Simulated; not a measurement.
Computed with DFT PBE, scalar-relativistic, plane waves, PAW. Settings: cutoff 420 eV, Γ-centred meshes spaced at most about 0.3 Å⁻¹, and about 0.25 Å⁻¹ or finer for metals (2π included), Gaussian smearing. No spin polarisation in the final relaxations.

Temperature and zero-point effects are left out.

Compare these two cells of Zn3SnO, each relaxed at this level.

A. Space group Pm-3m (No. 221), cubic, a = 5.085 Å. Zn is surrounded by 2 Sn at 2.54 Å, 4 O at 3.60 Å and 8 Zn at 3.60 Å; around Sn lie 6 Zn at 2.54 Å; around O lie 12 Zn at 3.60 Å (long contacts).

B. Space group Cmmm (No. 65), orthorhombic, a = 5.501 Å, b = 5.788 Å, c = 8.191 Å. Zn on a site of symmetry mm2 is surrounded by 1 O at 1.76 Å and 1 Zn at 2.34 Å; Zn on a site of symmetry mmm has 2 Zn at 2.34 Å and 4 Sn at 2.75–2.89 Å; Sn has 4 Zn at 2.75–2.89 Å; around O lie 2 Zn at 1.76 Å.

**Question.** Which form is favoured at zero pressure, and by what margin per atom?

**Answer.** B is lower, by 0.81 eV/atom. A has the antiperovskite type, space group Pm-3m (No. 221), 26.3 Å³/atom and no gap on its mesh; B has space group Cmmm (No. 65), 26.1 Å³/atom and no gap. Counting Sn or Zn atoms around O (for each partner element, those within 1.25 times its shortest distance or 1.15 times the sum of covalent radii, where it is the nearest in units of that sum or under 1.3; the shortest distance is added where it is long for a bond), A has O 12 from 3.6 Å and B has O 2. Both come from invented guesses. A third cell relaxed alike, in Pm-3m, lies 73 meV/atom below the lower of the two.

A magnetic state wasn't ruled out in cells without spin, among them Pm-3m. Cells relaxed within their symmetry can be saddle points.

The large preference for B comes mainly from the oxygen environment. In A, Sn occupies the Zn octahedron and O the large twelve-fold cavity, the reverse of the usual antiperovskite oxide arrangement. With its nearest Zn at 3.60 Å, the small oxygen is essentially unbonded, and the strong, polar Zn–O interaction is lost. B recovers it through two short contacts of 1.76 Å, which fit the low coordination of O. Packing explains little, since the volumes per atom are nearly equal.

The margin of 0.81 eV/atom therefore measures the cost of a poor site assignment more than any general weakness of the antiperovskite type. The third cell, lower still and again in Pm-3m, is probably the version with O inside the Zn octahedron, although its coordination isn't given. B is thus favoured over A but is not the ground state of this composition. Nor does the ranking show that Zn3SnO would form at all, since separation into ZnO and the metals, a plausible outcome given the strength of Zn–O bonding, is not tested.

Time and hardware: 3 of the runs behind this (PBE cell relaxation; inputs of 5 atoms) took 60 s to 4.4 min of wall time each, on one thread of AMD EPYC (Zen 3). Launch command: `dft run input.yaml --threads 1 --pin off --max-ram 2560MiB --backend cpu --events-out ev --progress --plain --runs-dir out`. The hosts were shared, so the times are rough. The program was a development build.
